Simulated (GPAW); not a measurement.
# TaP (P6/mmm) in GPAW: single point with PBE

Aim: the single point of TaP with PBE.

All numbers are computed with GPAW 26.7.0; they aren't measurements. Logs are shortened: lines on timing, memory, paths and dates and some standing lists are left out, and cuts for length are marked. The log counts tension as positive stress, the text compression.

## 1. The structure

The structure is hexagonal, space group P6/mmm (No. 191). The conventional cell has a = 2.919 Å, b = 2.919 Å, c = 4.951 Å, α = 90.00°, β = 90.00°, γ = 120.00°. Around Ta (site symmetry 6/mmm) lie 2 P at 2.48 Å. Around P (site symmetry 6/mmm) lie 2 Ta at 2.48 Å.

The cell was built by a generator and needn't be a form met in nature.

## 2. Single point, PBE

File POSCAR:

```
TaP
1.0
    2.9187007162      0.0000000000      0.0000000000
   -1.4593503581      2.5276689663      0.0000000000
    0.0000000000      0.0000000000      4.9506700000
Ta P
1 1
Direct
    0.0000000000      0.0000000000      0.5000000000
    0.0000000000      0.0000000000      0.0000000000
```

Potentials or basis: GPAW PAW data sets (gpaw-data 1.2.1), pw.

Run with:

```bash
$ OMP_NUM_THREADS=1 gpaw run POSCAR -p 'mode=PW(600),xc=PBE,kpts={size:(10,10,6),gamma:True},occupations={name:fermi-dirac,width:0.05},nbands=19,convergence={density:1e-05,energy:1e-05},maxiter=150,txt=gpaw.txt' --properties efs -w gs.gpw
```

The log of the run:

```text
__  _  _
 | _ |_)|_||  |
 |__||  | ||/\| - 26.7.0

Input parameters:
  mode=PW(ecut=600.0),
  convergence={'density': 1e-05, 'energy': 1e-05},
  kpts=MonkhorstPack(size=[10, 10, 6], gamma=True),
  maxiter=150,
  nbands=19,
  occupations=Occupations(name='fermi-dirac', width=0.05),
  xc=XC(name='PBE')

Diagonalizing LCAO Hamiltonian
Converting LCAO to pw mode

       Ta

       P

Atoms  # Å, Bohr magnetons
|   | symbol |        x |        y |        z |    initial magnetic moments |
|---|--------|----------|----------|----------|-----------------------------|
| 0 |     Ta | 0.000000 | 0.000000 | 2.475335 | ( 0.0000,  0.0000,  0.0000) |
| 1 |      P | 0.000000 | 0.000000 | 0.000000 | ( 0.0000,  0.0000,  0.0000) |

Unit cell  # Å
| periodic |         x |        y |        z |  lengths |     angles |
|----------|-----------|----------|----------|----------|------------|
|      yes |  2.918701 | 0.000000 | 0.000000 | 2.918701 |  90.000000 |
|      yes | -1.459350 | 2.527669 | 0.000000 | 2.918701 |  90.000000 |
|      yes |  0.000000 | 0.000000 | 4.950670 | 4.950670 | 120.000000 |

Number of symmetries: 24
Symmetry operations  # r_c * U_cc + t_c -> r_c
|    | kind |            matrix            |
|----|------|------------------------------|
|  0 |  σ   |  1, 1, 0,  0,-1, 0,  0, 0, 1 |
|  1 |  C2  |  1, 1, 0,  0,-1, 0,  0, 0,-1 |
|  2 |  C6  |  1, 1, 0, -1, 0, 0,  0, 0, 1 |
|  3 |  S6  |  1, 1, 0, -1, 0, 0,  0, 0,-1 |
|  4 |  E   |  1, 0, 0,  0, 1, 0,  0, 0, 1 |
|  5 |  σ   |  1, 0, 0,  0, 1, 0,  0, 0,-1 |
|  6 |  σ   |  1, 0, 0, -1,-1, 0,  0, 0, 1 |
|  7 |  C2  |  1, 0, 0, -1,-1, 0,  0, 0,-1 |
|  8 |  σ   |  0, 1, 0,  1, 0, 0,  0, 0, 1 |
|  9 |  C2  |  0, 1, 0,  1, 0, 0,  0, 0,-1 |
| 10 |  C3  |  0, 1, 0, -1,-1, 0,  0, 0, 1 |
| 11 |  S3  |  0, 1, 0, -1,-1, 0,  0, 0,-1 |
| 12 |  C6  |  0,-1, 0,  1, 1, 0,  0, 0, 1 |
| 13 |  S6  |  0,-1, 0,  1, 1, 0,  0, 0,-1 |
| 14 |  σ   |  0,-1, 0, -1, 0, 0,  0, 0, 1 |
| 15 |  C2  |  0,-1, 0, -1, 0, 0,  0, 0,-1 |
| 16 |  σ   | -1, 0, 0,  1, 1, 0,  0, 0, 1 |
| 17 |  C2  | -1, 0, 0,  1, 1, 0,  0, 0,-1 |
| 18 |  C2  | -1, 0, 0,  0,-1, 0,  0, 0, 1 |
| 19 |  i   | -1, 0, 0,  0,-1, 0,  0, 0,-1 |
| 20 |  C3  | -1,-1, 0,  1, 0, 0,  0, 0, 1 |
| 21 |  S3  | -1,-1, 0,  1, 0, 0,  0, 0,-1 |
| 22 |  σ   | -1,-1, 0,  0, 1, 0,  0, 0, 1 |
| 23 |  C2  | -1,-1, 0,  0, 1, 0,  0, 0,-1 |

BZ-sampling:
  Number of BZ points: 600
  Number of IBZ points: 56

  Monkhorst-Pack size: [10, 10, 6]
  Monkhorst-Pack shift: [0.05, 0.05, 0.08333333333333333]

K-points  # in reciprocal-cell coordinates
|     |                                coordinates |     weight |
|-----|--------------------------------------------|------------|
|   0 | (  0.00000000,   0.00000000,   0.00000000) | 0.00166667 |
|   1 | (  0.00000000,   0.00000000,   0.16666667) | 0.00333333 |
|   2 | (  0.00000000,   0.00000000,   0.33333333) | 0.00333333 |
|   3 | (  0.00000000,   0.00000000,   0.50000000) | 0.00166667 |
|   4 | (  0.10000000,   0.00000000,   0.00000000) | 0.01000000 |
|   5 | (  0.10000000,   0.00000000,   0.16666667) | 0.02000000 |
|   6 | (  0.10000000,   0.00000000,   0.33333333) | 0.02000000 |
|   7 | (  0.10000000,   0.00000000,   0.50000000) | 0.01000000 |
|   8 | (  0.20000000,  -0.10000000,   0.00000000) | 0.01000000 |
|   9 | (  0.20000000,  -0.10000000,   0.16666667) | 0.02000000 |
| ... |                                            |            |
|  55 | (  0.50000000,   0.50000000,   0.50000000) | 0.00500000 |

Plane wave coefficients: 1238
Cutoff: 600.0 eV

Spin-components: 1 (collinear spins)
Bands:           19
Projectors:      11
Spin-degeneracy: 2
Datatype:        complex128

Parallelization:
  kpt:    1
  domain: 1
  band:   1

Density:
  Valence electrons: 18.0
  Components: 1
  Grid points: [18 18 28]
  Charge: 0.0  # |e|

Potential:
  Grid points: [18 18 28]

species:
  Ta:
    name:    Tantalum
    Z:       73.0
    valence: 13
    core:    60
    charge:  0.0  # [|e|]
    compensation charges:
      type: gauss
      rc: 0.42  # [Å]
      lmax: 2
    cutoffs:
      filter: 2.36  # [Å]
      core: 3.45  # [Å]
    projectors
    | kind |    occ | energy [eV] | rcut [Å] |
    |------|--------|-------------|----------|
    |   5s |  2.000 |     -72.790 |    1.365 |
    |   6s |  2.000 |      -5.429 |    1.365 |
    |   5p |  6.000 |     -39.427 |    1.349 |
    |   6p |  0.000 |      -1.396 |    1.349 |
    |   5d |  3.000 |      -3.603 |    1.307 |
    |    d |        |      23.609 |    1.307 |

    Using partial waves for Ta as LCAO basis

  P:
    name:    Phosphorus
    Z:       15.0
    valence: 5
    core:    10
    charge:  0.0  # [|e|]
    compensation charges:
      type: gauss
      rc: 0.30  # [Å]
      lmax: 2
    cutoffs:
      filter: 1.69  # [Å]
      core: 1.81  # [Å]
    projectors
    | kind |    occ | energy [eV] | rcut [Å] |
    |------|--------|-------------|----------|
    |   3s |  2.000 |     -13.968 |    0.953 |
    |   3p |  3.000 |      -5.506 |    0.953 |
    |    s |        |      13.244 |    0.953 |
    |    p |        |      21.705 |    0.953 |
    |    d |        |       0.000 |    0.953 |

    Using partial waves for P as LCAO basis

Reference energy: -433475.355060  # eV

eigensolver:
  PPCG
  Converge bands: occupied
  niter=2

density mixing:
  MSR1-Mixer
  Pratt-step length: 0.05
  Maximum mixing coefficient: 0.75
  Old densities: 10
  SVD Regularization: 0.005
  Good broyden scale: 1.0
  Trust region scale: 1.0
  Backstep threshold: 4.0
  History deletion threshold: 6.0
  Fourier metric: weight=20.0, sigma=0.015

occupation numbers:
  Fermi-Dirac:
    width: 0.0500  # eV

poisson solver:
  ecut: 4800.0  # eV

xc functional:
  name: PBE with 2 nearest neighbor stencil

convergence criteria:
- Maximum integral of absolute [dens]ity change: 1e-05 electrons / valence electron
- Maximum [total energy] change in last 3 cyles: 1e-05 eV / valence electron
- Maximum integral of absolute [eigenst]ate change: 4e-08 eV^2 / valence electron
maximum number of iterations: 150

SCF iterations
|iter     | |      energy | eigst |  dens |
|---------|-|-------------|-------|-------|
|iter:   1| |  -14.352597 | +0.04 |       |
|iter:   2| |  -14.301063 | -2.47 | -1.15 |
|iter:   3| |  -14.174587 | -1.97 | -1.19 |
|iter:   4| |  -14.104467 | -2.67 | -1.51 |
|iter:   5| |  -14.104722 | -4.16 | -2.15 |
|iter:   6| |  -14.104679 | -4.60 | -2.42 |
|iter:   7| |  -14.104703c| -6.29 | -3.36 |
|iter:   8| |  -14.104703c| -7.13 | -4.02 |
|iter:   9| |  -14.104703c| -7.71c| -4.68 |
|iter:  10| |  -14.104703c| -8.27c| -5.34c|

Converged in 10 steps
Energy contributions relative to reference atoms: (reference = -433475.355060)

Energy contributions:
  Kinetic:          10.290703
  Coulomb:         -10.595115
  Zero:             -0.268335
  External:          0.000000
  Xc:              -13.524240
  Entropy:          -0.015432
  Spinorbit:         0.000000
  ----------------------------
  Free energy:     -14.112419
  Extrapolated:    -14.104703

dipole moment: (-9.202702, -15.939547, -13.440531)  # |e|*Ang

Fermi level: 9.394
Eigenvalues  # (at kpt = [0.000, 0.000, 0.000])
| band index |      eig [eV] | occ [0-2] |
|------------|---------------|-----------|
|          0 |       -58.181 |     2.000 |
|          1 |       -25.091 |     2.000 |
|          2 |       -24.373 |     2.000 |
|          3 |       -24.373 |     2.000 |
|          4 |        -3.763 |     2.000 |
|          5 |         4.302 |     2.000 |
|          6 |         5.335 |     2.000 |
|          7 |        10.256 |     0.000 |
|          8 |        10.256 |     0.000 |
|          9 |        10.932 |     0.000 |
|         10 |        12.909 |     0.000 |
|         11 |        12.909 |     0.000 |
|         12 |        13.857 |     0.000 |
|         13 |        13.857 |     0.000 |
|         14 |        19.010 |     0.000 |
|        ... |               |           |
|         18 |        22.471 |     0.000 |

No gap
No difference between direct/indirect transitions

Forces  # eV/Ang
|        x |        y |       z |
|----------|----------|---------|
|  0.00000 |  0.00000 | 0.00000 |  # Ta   0
| -0.00000 | -0.00000 | 0.00000 |  # P    1

Stress tensor  # eV/Ang^3
|        x |         y |         z |
|----------|-----------|-----------|
| 0.004420 | -0.000000 |  0.000000 |
| 0.000000 |  0.004420 |  0.000000 |
| 0.000000 |  0.000000 | -0.010280 |

# Writing to gs.gpw (mode='')
```

It took 28 s on 1 thread of Arm Neoverse V1, shared host; peak memory 0.17 GiB.

Results:

| Property | Result |
| --- | --- |
| Free energy | -14.1124 eV |
| Pressure | 0.1 GPa |
| Band gap on the k mesh | none (metal or under the smearing width) |

Stress tensor (GPa, compression positive):
```
-0.71  0.00  0.00
 0.00 -0.71  0.00
 0.00  0.00  1.65
```

Spin-orbit coupling is left out, which matters for the levels of Ta.
